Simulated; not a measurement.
Method: r2SCAN, no spin polarisation; PAW, plane waves to 500 eV, 3×5×3 (shifted by 0.5, 0.5, 0 steps) mesh, fermi-dirac occupations (width 0.1 eV), atoms fixed.

Computed maps in the lattice plane spanned by a (left to right, 8.10 Å, 25 points from zero) and b (bottom to top, 4.06 Å, 12 points from zero), 88° apart, at height 0.002 along c. The fields are smooth PAW ones with compensation charges, not the true ones near nuclei.

Valence density. Digits on a logarithmic scale: 0 up to 0.03 e/Å³, each further digit a factor of 1.6, 9 from 1.3 e/Å³ up:
```
9996544445799997543334679
8876555555678976555445567
6666677665556665566665555
4456799976544445679987544
3456999996543345699998643
3356999997533335799999653
4456899986543345699998654
5555678866555445578987655
7765556555566665556666666
9976544445689986544445679
9997543345799997543345689
9997543345899998543334699
```

ELF. Ten even steps from '0' (0.07) to '9' (0.61):
```
3488632248973379841115997
9988667667999999756655799
8877889997789987789998668
4458986899645556899899853
0169831289721126983249961
0169823179720027971528961
2258974599621126994249863
7767999998667655899899866
9997778877899997689988789
6899633447998899645556898
1279720148962279831126994
3169720048942249840016993
```

Problem. The cell is PaAs₂. Which atoms lie within 0.2 Å of this plane, and where (fractions of a and b)?

Solution. As at (0.01, 0.02), As at (0.50, 0.01), As at (0.24, 0.53), As at (0.76, 0.51). The whole cell:
```
As Pa
1.0
     8.09667    0.16792   -0.22696
     0.08396    4.05930   -0.08428
    -0.23242   -0.17262    8.08882
As Pa
8 4
Cartesian
  8.0592 2.0076 2.3732
  3.8149 2.1692 2.7180
  1.8842 0.1829 5.2620
  5.8204 0.0769 5.4167
  0.0726 0.0955 0.0149
  4.0478 0.1199 -0.0731
  2.0191 2.1759 -0.0070
  5.9373 2.0072 7.8394
  0.0538 1.9795 5.9626
  3.8563 1.8275 5.7074
  1.9284 0.0397 2.1424
  6.3468 0.1120 2.0318
```

Origin: a known structure type with other elements, at an estimated volume, so it need not be a known compound. Caveats: many states at the Fermi level without spin polarisation, so a magnetic state may lie lower; the k mesh is coarse if the cell is a metal; atoms or cell far from equilibrium.

Timing: the run behind this (12 atoms in its input) took 6.6 min of wall time on one thread (processor not recorded). The program was a development build.
